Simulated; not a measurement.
Steps from a short run of molecular dynamics on a 2×2×1 supercell (16 atoms) of ZnCdS2 (ordering on zincblende), relaxed with r2SCAN; forces from PBE, 2×2×2 mesh, Fermi-Dirac smearing of 0.069 eV, a Langevin thermostat at fixed volume, set at 800 K. Classical nuclei, no spin polarisation; a few dozen steps show the first response, not equilibrium. The structure comes from a prototype and may be hypothetical.

Cell vectors in Å:
```
7.9147 0.0000 0.0000
0.0000 7.9147 0.0000
0.0000 0.0000 5.7001
```

Problem. At 12 fs the positions in Å are
```
Zn   0.031  -0.037   0.107
S   -0.037   1.907   1.240
Cd   1.935   1.962   2.887
S    1.900  -0.018   4.447
Zn   0.007   3.916  -0.079
S   -0.034   5.949   1.288
Cd   1.986   5.957   2.832
S    1.977   3.994   4.398
Zn   3.955  -0.051  -0.010
S    4.003   1.914   1.217
Cd   5.927   1.954   2.850
S    5.955   0.003   4.355
Zn   3.986   4.025  -0.010
S    3.985   5.970   1.264
Cd   5.945   5.969   2.854
S    5.885   3.978   4.397
```
What are the forces, and how far does the free energy (smearing included) lie above that of step 0, with the atoms on their sites?

Solution. 16.5 meV an atom; forces in eV/Å:
```
Zn  -0.391  -0.082  -0.639
S    0.265   0.868   0.342
Cd   0.269  -0.012  -0.403
S    0.524   0.010  -0.163
Zn  -0.221   0.112   0.291
S    0.270  -0.765  -0.055
Cd  -0.074   0.087  -0.122
S    0.130  -0.190   0.019
Zn   0.052   0.302  -0.457
S   -0.555   0.589   0.330
Cd  -0.107   0.216  -0.122
S   -0.058  -0.046   0.723
Zn  -0.262  -0.455   0.184
S   -0.224  -0.347   0.238
Cd  -0.044  -0.144  -0.019
S    0.427  -0.143  -0.147
```

Problem. At 30 fs the positions in Å are
```
Zn   0.076  -0.066   0.231
S   -0.116   1.876   1.203
Cd   1.884   1.953   2.951
S    1.846   0.002   4.523
Zn   0.013   3.905  -0.172
S   -0.026   5.891   1.302
Cd   1.968   6.019   2.766
S    1.973   4.021   4.370
Zn   3.982  -0.132  -0.034
S    4.012   1.869   1.150
Cd   5.886   1.910   2.841
S    5.975  -0.035   4.340
Zn   4.027   4.106   0.032
S    3.971   5.967   1.236
Cd   5.956   6.025   2.860
S    5.835   3.970   4.362
```
What are the forces, and how far does the free energy (smearing included) lie above that of step 0, with the atoms on their sites?

Solution. 54.1 meV an atom; forces in eV/Å:
```
Zn  -0.585  -0.367  -0.878
S    0.579   1.453   0.731
Cd   0.272   0.001  -0.805
S    0.939  -0.341  -0.738
Zn  -0.459  -0.011   0.414
S   -0.062  -0.834  -0.255
Cd   0.036   0.048   0.496
S    0.360   0.004  -0.026
Zn   0.003   0.891  -0.723
S   -0.786   0.762   0.604
Cd  -0.253   0.316  -0.131
S   -0.095   0.347   1.136
Zn  -0.486  -1.269  -0.207
S   -0.032  -0.194   0.943
Cd  -0.133  -0.704  -0.307
S    0.701  -0.104  -0.255
```

Problem. At 36 fs the positions in Å are
```
Zn   0.079  -0.078   0.245
S   -0.117   1.900   1.199
Cd   1.869   1.955   2.972
S    1.825   0.014   4.535
Zn   0.014   3.907  -0.196
S   -0.014   5.855   1.326
Cd   1.966   6.045   2.739
S    1.976   4.021   4.370
Zn   3.981  -0.147  -0.069
S    4.004   1.860   1.133
Cd   5.871   1.906   2.829
S    5.951  -0.040   4.362
Zn   4.034   4.119   0.051
S    3.951   5.950   1.237
Cd   5.964   6.036   2.857
S    5.845   3.973   4.348
```
What are the forces, and how far does the free energy (smearing included) lie above that of step 0, with the atoms on their sites?

Solution. 57.9 meV an atom; forces in eV/Å:
```
Zn  -0.707  -0.303  -0.614
S    0.561   1.101   0.701
Cd   0.272   0.059  -0.923
S    1.032  -0.493  -0.848
Zn  -0.457  -0.034   0.438
S   -0.266  -0.548  -0.541
Cd   0.106  -0.033   0.840
S    0.430   0.176  -0.088
Zn  -0.117   0.831  -0.476
S   -0.778   0.724   0.656
Cd  -0.236   0.266  -0.101
S    0.071   0.407   0.906
Zn  -0.407  -1.572  -0.465
S    0.170   0.231   0.970
Cd  -0.206  -0.704  -0.302
S    0.531  -0.109  -0.154
```

Problem. At 54 fs the positions in Å are
```
Zn   0.054  -0.107   0.254
S   -0.075   2.009   1.180
Cd   1.831   1.951   3.007
S    1.822   0.024   4.497
Zn  -0.016   3.932  -0.236
S    0.009   5.761   1.360
Cd   1.967   6.154   2.663
S    2.040   4.062   4.349
Zn   3.979  -0.190  -0.216
S    3.874   1.855   1.110
Cd   5.849   1.868   2.784
S    5.891  -0.060   4.396
Zn   4.024   4.096   0.078
S    3.965   5.913   1.268
Cd   5.998   6.053   2.851
S    5.892   3.992   4.322
```
What are the forces, and how far does the free energy (smearing included) lie above that of step 0, with the atoms on their sites?

Solution. 62.9 meV an atom; forces in eV/Å:
```
Zn  -0.566   0.073  -0.276
S    0.213  -0.218   0.616
Cd   0.345   0.598  -1.042
S    0.564  -0.728  -0.376
Zn   0.217  -0.022   0.135
S   -0.544   0.221  -1.017
Cd   0.378  -0.316   1.206
S   -0.094   0.207  -0.055
Zn  -0.786   0.568   0.692
S   -0.113   0.354   0.722
Cd  -0.347   0.440  -0.295
S    0.956   0.678   0.328
Zn  -0.247  -1.671  -0.719
S    0.393   0.946   0.440
Cd  -0.336  -0.760  -0.321
S   -0.032  -0.370  -0.038
```

Problem. At 96 fs the positions in Å are
```
Zn   0.038  -0.127   0.223
S   -0.008   2.027   1.262
Cd   1.749   2.057   2.981
S    1.801   0.019   4.377
Zn  -0.080   4.063  -0.247
S   -0.033   5.751   1.183
Cd   2.044   6.318   2.688
S    2.084   4.123   4.289
Zn   3.824  -0.178  -0.274
S    3.582   1.930   1.112
Cd   5.840   1.753   2.728
S    5.964  -0.031   4.398
Zn   3.988   3.890   0.025
S    4.085   6.076   1.247
Cd   5.972   6.049   2.799
S    5.983   3.882   4.332
```
What are the forces, and how far does the free energy (smearing included) lie above that of step 0, with the atoms on their sites?

Solution. 84.1 meV an atom; forces in eV/Å:
```
Zn  -0.417   0.727  -0.369
S   -0.667  -0.437  -0.490
Cd   0.496   0.483  -0.262
S    0.012   0.419   0.626
Zn   1.308  -0.886  -0.031
S    0.482   0.899   1.076
Cd  -0.067  -1.611  -0.673
S   -0.387   0.384   0.174
Zn   0.463   0.893   0.337
S    1.169  -0.474   0.662
Cd  -0.496   0.825  -0.612
S   -0.155   0.085   0.618
Zn   0.001   0.351  -0.251
S   -0.729  -0.878  -0.351
Cd   0.291  -0.803   0.363
S   -1.303   0.022  -0.820
```

Problem. At 102 fs the positions in Å are
```
Zn   0.046  -0.122   0.202
S   -0.028   2.024   1.288
Cd   1.733   2.069   2.981
S    1.766   0.053   4.364
Zn  -0.068   4.082  -0.253
S   -0.016   5.792   1.156
Cd   2.057   6.328   2.686
S    2.048   4.134   4.290
Zn   3.800  -0.155  -0.252
S    3.586   1.934   1.134
Cd   5.834   1.741   2.726
S    6.014  -0.039   4.399
Zn   3.983   3.893   0.018
S    4.071   6.087   1.227
Cd   5.959   6.038   2.797
S    5.945   3.842   4.331
```
What are the forces, and how far does the free energy (smearing included) lie above that of step 0, with the atoms on their sites?

Solution. 80.9 meV an atom; forces in eV/Å:
```
Zn  -0.500   0.982  -0.294
S   -0.586  -0.336  -0.744
Cd   0.508   0.572  -0.326
S    0.418   0.163   0.592
Zn   0.860  -0.933  -0.120
S    0.292   0.518   1.316
Cd  -0.158  -1.501  -0.539
S   -0.180   0.404   0.175
Zn   0.520   1.002   0.110
S    1.100  -0.420   0.562
Cd  -0.539   0.750  -0.552
S   -0.576   0.036   0.591
Zn  -0.089   0.286  -0.239
S   -0.571  -0.972  -0.218
Cd   0.362  -0.810   0.304
S   -0.862   0.259  -0.619
```

Run time: the PBE dynamics run behind this (16 atoms in its input) took 3.2 min (wall time) on 4 threads of Arm Neoverse V1, with a peak memory of 1.3 GiB. Command: `dft run input.yaml --threads 4 --pin off --max-ram 3686MiB --backend cpu --events-out ev --progress --plain --runs-dir out`. The host was shared with other jobs. The program was a development build.
